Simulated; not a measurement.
Computed with an electronic-structure code, DFT PBE, scalar-relativistic, plane waves, PAW. Settings: cutoff 420 eV, Γ-centred meshes spaced at most about 0.3 Å⁻¹, and about 0.25 Å⁻¹ or finer for metals (2π included), Gaussian smearing. Collinear spin in cells that started with moments and kept them past the coarse steps, no spin elsewhere.

Temperature and zero-point effects are left out. All come from trial cells, and lower structures may exist.

Question: Order these relaxed structures of V2MoS6 by energy, lowest first, with the energy over the lowest of them.
A.

Space group P-3m1 (No. 164). a = 3.185 Å, b = 3.185 Å, c = 20.219 Å, α = 90.00°, β = 90.00°, γ = 120.00°
| atom | site | symmetry | x | y | z |
| --- | --- | --- | --- | --- | --- |
| V | 2d | 3m. | 0.3333 | 0.6667 | 0.3335 |
| Mo | 1a | -3m. | 0.0000 | 0.0000 | 0.0000 |
| S | 2c | 3m. | 0.0000 | 0.0000 | 0.7390 |
| S | 2d | 3m. | 0.3333 | 0.6667 | 0.0785 |
| S | 2d | 3m. | 0.6667 | 0.3333 | 0.4060 |

B.

Space group P-6m2 (No. 187). a = 3.182 Å, b = 3.182 Å, c = 22.408 Å, α = 90.00°, β = 90.00°, γ = 120.00°
```json
{"atom": "V", "site": "2g", "symmetry": "3m.", "x": "0.0000", "y": "0.0000", "z": "0.8339"}
{"atom": "Mo", "site": "1b", "symmetry": "-6m2", "x": "0.0000", "y": "0.0000", "z": "0.5000"}
{"atom": "S", "site": "2h", "symmetry": "3m.", "x": "0.3333", "y": "0.6667", "z": "0.9004"}
{"atom": "S", "site": "2h", "symmetry": "3m.", "x": "0.3333", "y": "0.6667", "z": "0.2325"}
{"atom": "S", "site": "2h", "symmetry": "3m.", "x": "0.3333", "y": "0.6667", "z": "0.5697"}
```

Answer: B (0 meV/atom), A (103 meV/atom). Forms: B P-6m2, moments up to 0.8 μB; A P-3m1, moments up to 0.0 μB. Counting S atoms around Mo and V (those within 1.25 times the shortest such distance or 1.15 times the sum of covalent radii): B has V 6, Mo 6; A has V 6, Mo 6.

No dispersion correction is applied, so the spacing and binding between layers, chains or molecules are poorly described (P-6m2, P-3m1), and this can change margins and order among such cells. No Hubbard U is applied to the 3d shell of V. Another magnetic order may lie lower. Cells relaxed within their symmetry can be saddle points. Some candidate types were left out of the draw beforehand, so a known form may be missing.

Of two of the runs behind this (PBE cell relaxation; inputs of 9 atoms), the shorter took 2.5 min of wall time and the longer 4.6 min, on one thread of Intel Xeon Platinum 8488C (Sapphire Rapids). Launch command: `dft run input.yaml --threads 1 --pin off --max-ram 2560MiB --backend cpu --events-out ev --progress --plain --runs-dir out`. The hosts were shared with other jobs. The program was a development build.
